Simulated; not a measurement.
Relaxed sheet of Mo2N (a trial structure of the M2X type):

```
Mo N
1.0
     2.77164    0.00000    0.00000
    -1.38582    2.40031    0.00000
     0.00000    0.00000   30.00000
Mo N
2 1
Direct
  0.33333 0.66667 0.54702
  0.66667 0.33333 0.45298
  0.00000 0.00000 0.50000
```

Method: DFT PBE+D3(BJ), scalar-relativistic, plane waves, PAW. Plane waves to 420 eV, a k mesh through Γ of 18×18×1 on the computed 3-atom cell and Gaussian smearing (0.10 eV); no spin polarisation. No periodic images along c.

Atoms relax at each strain; stress is positive in compression. Unstrained: gap none (metal or semimetal), thickness 2.821 Å.

Task: Which strain in the plane gives ΔE (meV/cell) = 50.4, σxx (N/m) = -4.92, σyy (N/m) = -1.61?

Result: Strain along x (y held) of +5 %. Stress that grows in proportion gives ΔE = ½σεA, with A = 6.65 Å² unstrained, so ε is about +4.9 %; negative stress means stretching. The gap is then none (metal or semimetal).

Spin polarisation was left out, and a magnetic state may lie lower.

Wall times with 3 atoms in the input, where recorded: PBE+D3(BJ) cell relaxation, 25 s; PBE+D3(BJ) relaxation (3 runs), 52 to 54 s each. They ran on 2 threads of Arm Neoverse V2. This isn't a like-for-like benchmark. The hosts were shared, and the program was a development build.
